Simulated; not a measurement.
Suppose Al2O3 takes space group C2/c (No. 15), with Al on 4e and 4e; O on 8f and 4c. Recipe of this trial structure of Al2O3: 4-, 6-connected net, the two elements on its two kinds of vertex.

These are results of an electronic-structure code, DFT PBE, scalar-relativistic, plane waves, PAW, not measurements. Cutoff 420 eV, Γ-centred mesh, Gaussian smearing, no spin polarisation.

Energies over the elements count from the elements' standard structures at the same level (O₂ as a molecule), with no fitted energy shifts.

Problem. Which cell and coordinates does it relax to?

Solution.

Space group C2/c (No. 15). a = 5.065 Å, b = 8.145 Å, c = 4.867 Å, α = 90.00°, β = 112.37°, γ = 90.00°
```
atom  site  symmetry       x       y       z
  Al    4e         2  0.5000  0.4083  0.2500
  Al    4e         2  0.5000  0.2316  0.7500
   O    8f         1  0.2080  0.9048  0.0073
   O    4c        -1  0.2500  0.2500  0.0000
```

Al on its first site has 6 O at 1.86–2.00 Å; Al on its second site is surrounded by 4 O at 1.87–1.91 Å and 2 O at 2.07 Å; O on a site of symmetry 1 is surrounded by 4 Al at 1.86–2.00 Å; around O on a site of symmetry -1 lie 2 Al at 1.89 Å and 2 Al at 2.07 Å. Another local minimum with the same sites may exist.

Problem. And its energy and gap?

Solution. The formation energy is −2.882 eV/atom and the gap on the 6×6×6 mesh of the 10-atom cell is 4.80 eV.

The last run used Gaussian smearing of 0.02 eV. Kohn–Sham gaps at this level usually fall short of measured ones. A structure relaxed within its symmetry needn't be a true minimum. Another cell of Al2O3 relaxed alike, in Immm, lies 27 meV/atom lower, so this cell isn't the stable form at this level.

Wall times, where recorded: PBE single point (10 atoms), 3.6 s; PBE cell relaxation (3 runs, 5 to 10 atoms), 19 to 33 s each. They ran on one thread of Intel Xeon Platinum 8488C (Sapphire Rapids). Launch command: `dft run input.yaml --threads 1 --pin off --max-ram 2560MiB --backend cpu --events-out ev --progress --plain --runs-dir out`. Each time covers all that its run computed. The hosts were shared with other jobs. The program was a development build.
